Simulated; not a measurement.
A trial cell of Ta2Ru, before relaxation:

```cif
data_structure
_symmetry_space_group_name_H-M 'P 1'
_symmetry_Int_Tables_number 1
_cell_length_a 2.8064
_cell_length_b 2.8064
_cell_length_c 6.8743
_cell_angle_alpha 90.000
_cell_angle_beta 90.000
_cell_angle_gamma 120.000
_cell_volume 46.89
loop_
_atom_site_label
_atom_site_type_symbol
_atom_site_fract_x
_atom_site_fract_y
_atom_site_fract_z
_atom_site_occupancy
Ta1 Ta 0.33333 0.66667 0.16667 1
Ta2 Ta 0.66667 0.33333 0.83333 1
Ru1 Ru 0.00000 0.00000 0.50000 1
```

All numbers below come from an electronic-structure code, DFT PBE, scalar-relativistic, plane waves, PAW. Cutoff 420 eV, Gaussian smearing, Γ-centred meshes. Cell and atoms relax first on a coarse mesh and then on a finer one. In between, the cell is made exact in the group found at 0.06 Å. In metals the finer mesh still leaves noise of several meV/atom or more. The steps can't lower the symmetry of their start. No spin polarisation in the relaxation; trial moments died out in a coarse test.

A guess keeps its type if space group and coordination stay and the shape of the cell changes little (axis ratios within about 15 %, angles within 6°); the volume may change.

**Question.** Will the relaxed cell still be of the starting type?

**Answer.** It keeps its type. The symmetry stays P-3m1 (No. 164). The volume per atom grows by 9.9 %, from 15.6 to 17.2 Å³. The shortest distance goes from 2.81 Å (Ta–Ru, Ru–Ru and Ta–Ta) to 2.73 Å (Ta–Ru). The ratio c/a of the conventional cell changes by a factor of 0.88. Counting neighbours within 15 % of an atom's shortest distance, the start has Ru 12, Ta 12 and the end Ru 12, Ta 12.

The last run used an 18×18×8 mesh (in the run's order of axes) for its 3-atom cell and Gaussian smearing of 0.10 eV. These runs have no spin–orbit coupling, which can matter for Ta. Symmetry constrained the relaxation, so the result can be a saddle point.

Wall times with 3 atoms in the input, where recorded: PBE single point (2 runs), 1.7 to 7.1 s each; PBE cell relaxation (2 runs), 15 s to 1.9 min each. They ran on one thread of Intel Xeon Platinum 8259CL (Skylake/Cascade Lake). Launch command: `dft run input.yaml --threads 1 --pin off --max-ram 2560MiB --backend cpu --events-out ev --progress --plain --runs-dir out`. This isn't a like-for-like benchmark. The hosts were shared, and the program was a development build.
